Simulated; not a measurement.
Competing defect configurations in cubic perovskite LiBaF3, charge +1

Calculated with an electronic-structure code (density functional theory, PAW, plane waves); no spin–orbit coupling unless a column names it. Supercell Ba6SbLi8F24, charge +1, a = 7.917 Å, b = 7.917 Å, c = 7.917 Å, α = 90.00°, β = 90.00°, γ = 90.00°, the single k point (¼, ¼, ¼) without its symmetry partners. All starts hold the same atoms, so total energies compare directly. Each was relaxed with PBEsol in a fixed cell; other functionals are single points on PBEsol atoms.

Starts (places in fractions of the cell):
- start 1: Sb started on a Ba site and a Ba vacancy, 5.60 Å apart on the ideal sites at (0.500, 0.500, 0.500; 0.000, 0.000, 0.500)
- start 2: Sb started on a Ba site and a Ba vacancy, 3.96 Å apart on the ideal sites at (0.500, 0.500, 0.500; 0.000, 0.500, 0.500)
- start 3: Sb started on a Ba site and a Ba vacancy, 6.86 Å apart on the ideal sites at (0.500, 0.500, 0.500; 0.000, 0.000, 0.000)

Task: Which start is likely to end lowest, and by about how much?

Result: PBEsol: start 1, by 0.43 eV over the next; HSE06: start 1, by 0.29 eV over the next.

```csv
start,PBEsol energy above the lowest (eV),HSE06 energy above the lowest (eV),"moment (μB; PBEsol, HSE06)",nearest atoms at the end (Å)
start 1,0.00,0.00,0 (no spin),"F 2.00, F 2.00, F 2.00, F 2.00"
start 2,1.01,1.06,0 (no spin),"F 1.95, F 1.95, F 1.98, F 1.98"
start 3,0.43,0.29,0 (no spin),"F 1.85, F 1.93, F 1.98, F 1.98"
```

The functionals agree on the lowest. By HSE06 the Boltzmann weight of the second against the lowest is about 0.03 at 1000 K, before site counts and vibrations. In start 2 the two lie half a cell apart, so each meets a partner on both sides. In start 3 an atom moved over 1.2 Å, so the end is another structure than the start's name says.

Nearest atoms count from the first placed atom, else from the first vacant site. Each end is a point of small forces, not tested as a minimum, and a lower structure may exist that no start reached. The ideal cubic host may itself distort, and open points of one kind can be equal by symmetry.

Run times: 6 timed runs behind this (inputs of 39 atoms) needed 12 to 20 s of wall time each (median 12 s), on one NVIDIA GB300 GPU, with 8 threads of Arm Neoverse V2. Among them: HSE06 single point (3 runs), 12 s each; PBEsol relaxation (2 runs), 12 to 20 s each. Launch command: `dft run in.yaml --threads 8 --pin off --max-ram 118750MiB --runs-dir r --events-out ev --progress --plain --backend cuda --devices 0,`. Each time covers all that its run computed. The machines were shared, so the times are rough. The program was a development build.
